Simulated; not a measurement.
As started on a Ge site in diamond Ge, 64 atoms, charge −1

All numbers come from an electronic-structure code (PAW, plane waves, no spin–orbit coupling) at the single k point (¼, ¼, ¼) without its symmetry partners. The atoms were relaxed with PBEsol in a fixed cell; other functionals are single points on those atoms unless said otherwise. The valence top and gap of the host come from its small cell on a dense mesh, with the band extrema sought between the mesh points, lined up by the mean potential, PBEsol gap 0.00 eV, r²SCAN gap 0.35 eV. The charge correction uses an assumed dielectric constant of 16.0.

Relaxed structure:

```cif
data_structure
_symmetry_space_group_name_H-M 'P 1'
_symmetry_Int_Tables_number 1
_cell_length_a 11.3512
_cell_length_b 11.3512
_cell_length_c 11.3512
_cell_angle_alpha 90.000
_cell_angle_beta 90.000
_cell_angle_gamma 90.000
_cell_volume 1462.59
loop_
_atom_site_label
_atom_site_type_symbol
_atom_site_fract_x
_atom_site_fract_y
_atom_site_fract_z
_atom_site_occupancy
Ge1 Ge 0.99969 0.99942 0.99857 1
Ge2 Ge 0.99911 0.99909 0.49793 1
Ge3 Ge 0.99918 0.49894 0.99824 1
Ge4 Ge 0.99965 0.49922 0.49818 1
Ge5 Ge 0.49917 0.99901 0.99831 1
Ge6 Ge 0.49965 0.99942 0.49833 1
Ge7 Ge 0.49949 0.49923 0.99837 1
Ge8 Ge 0.12505 0.12533 0.12459 1
Ge9 Ge 0.12518 0.12525 0.62470 1
Ge10 Ge 0.12530 0.62555 0.12454 1
Ge11 Ge 0.12422 0.62513 0.62445 1
Ge12 Ge 0.62543 0.12550 0.12465 1
Ge13 Ge 0.62527 0.12430 0.62456 1
Ge14 Ge 0.62495 0.62521 0.12364 1
Ge15 Ge 0.62753 0.62756 0.62681 1
Ge16 Ge 0.24930 0.24922 0.99872 1
Ge17 Ge 0.24955 0.24915 0.49829 1
Ge18 Ge 0.24970 0.74999 0.99967 1
Ge19 Ge 0.24870 0.75006 0.50008 1
Ge20 Ge 0.75011 0.24955 0.99971 1
Ge21 Ge 0.75032 0.24857 0.50014 1
Ge22 Ge 0.74949 0.74940 0.99851 1
Ge23 Ge 0.75011 0.74978 0.49726 1
Ge24 Ge 0.37527 0.37513 0.12392 1
Ge25 Ge 0.37374 0.37389 0.62826 1
Ge26 Ge 0.37549 0.87602 0.12499 1
Ge27 Ge 0.37503 0.87620 0.62442 1
Ge28 Ge 0.87584 0.37562 0.12511 1
Ge29 Ge 0.87638 0.37495 0.62458 1
Ge30 Ge 0.87530 0.87518 0.12428 1
Ge31 Ge 0.87545 0.87554 0.62486 1
Ge32 Ge 0.24931 0.99958 0.24864 1
Ge33 Ge 0.24956 0.00003 0.74907 1
Ge34 Ge 0.24930 0.49861 0.24825 1
Ge35 Ge 0.24870 0.50120 0.74958 1
Ge36 Ge 0.74991 0.99993 0.24843 1
Ge37 Ge 0.74974 0.99943 0.74900 1
Ge38 Ge 0.75006 0.50098 0.24800 1
Ge39 Ge 0.75001 0.49788 0.74903 1
Ge40 Ge 0.37525 0.12500 0.37440 1
Ge41 Ge 0.37536 0.12556 0.87497 1
Ge42 Ge 0.37375 0.62853 0.37287 1
Ge43 Ge 0.37511 0.62572 0.87550 1
Ge44 Ge 0.87552 0.12566 0.37440 1
Ge45 Ge 0.87533 0.12555 0.87464 1
Ge46 Ge 0.87621 0.62552 0.37404 1
Ge47 Ge 0.87546 0.62571 0.87454 1
Ge48 Ge 0.99945 0.24966 0.24877 1
Ge49 Ge 0.00016 0.24945 0.74913 1
Ge50 Ge 0.00007 0.75003 0.24861 1
Ge51 Ge 0.99930 0.74986 0.74891 1
Ge52 Ge 0.49869 0.24940 0.24857 1
Ge53 Ge 0.50086 0.24860 0.74951 1
Ge54 Ge 0.50072 0.75031 0.24790 1
Ge55 Ge 0.49779 0.75002 0.74892 1
Ge56 Ge 0.12546 0.37495 0.37448 1
Ge57 Ge 0.12580 0.37532 0.87488 1
Ge58 Ge 0.12583 0.87559 0.37441 1
Ge59 Ge 0.12576 0.87510 0.87454 1
Ge60 Ge 0.62867 0.37383 0.37318 1
Ge61 Ge 0.62581 0.37468 0.87528 1
Ge62 Ge 0.62581 0.87587 0.37407 1
Ge63 Ge 0.62576 0.87516 0.87452 1
As1 As 0.49937 0.49923 0.49868 1
```

Chemical potentials μ are those of reference phases of the elements at zero temperature by the same functional (the usual solids, diamond for C, grey Sn, and the molecules H2, N2, O2, F2, Cl2, Br2 and S8).

```tsv
functional	E(defect) − E(host) − Σ nμ + q·E_VBM (eV)	monopole (eV)	alignment (eV)	formation energy at E_F = VBM (eV)	moment (μB)	wall time, shared host
PBEsol	0.49	0.11	-0.06	0.54	0 (no spin)	5.3 s on NVIDIA GB300 (relaxation)
r²SCAN	1.00	0.11	-0.06	1.05	0 (no spin)	7.8 s on NVIDIA GB300
```

**Question.** How does the monopole term follow by hand for this cubic cell?

**Answer.** q²·α·e²/(4πε₀)/(2εL) with the Madelung constant α = 2.837 and e²/4πε₀ = 14.40 eV·Å: 1 × 2.837 × 14.40 / (2 × 16.0 × 11.351) = 0.11 eV.

r²SCAN one-electron levels near the gap (the ten most localised at most), from the host's valence top, not corrected for the charge's images:

| level (eV) | spin | filling | atoms sharing it | element of the atom with most weight |
| --- | --- | --- | --- | --- |
| 0.38 | both | 2.00 | 56.5 | spread |

The charge may sit partly in a band of the host, at the cell's one k point and not at the band edge; then the formation energy is too high and the charge correction doesn't apply as it stands.

One k point and a cell of this size can leave errors of several tenths of an eV in such numbers.

Arsenic keeps its place among four germanium neighbours, all slightly farther away than in the host. Four of its five valence electrons complete the tetrahedral bonds; the fifth, and the one added by the negative charge, have no bonding state left to fill. The doubly filled level, spread over 56.5 atoms, fits this picture of a donor with electrons in conduction-like states rather than a deep acceptor orbital on arsenic. The slight outward relaxation may reflect the antibonding character of those states.

The formation energy rises from 0.54 eV in PBEsol to 1.05 eV in r²SCAN, probably because r²SCAN opens a gap that both surplus electrons must cross. The vanishing PBEsol gap contradicts germanium's known semiconducting nature and is the usual gap underestimate of semilocal functionals. The results therefore give no support for a localised negative charge state of arsenic. Nor can they settle whether a second electron binds weakly to the donor, since such an orbital would extend far beyond this cell.
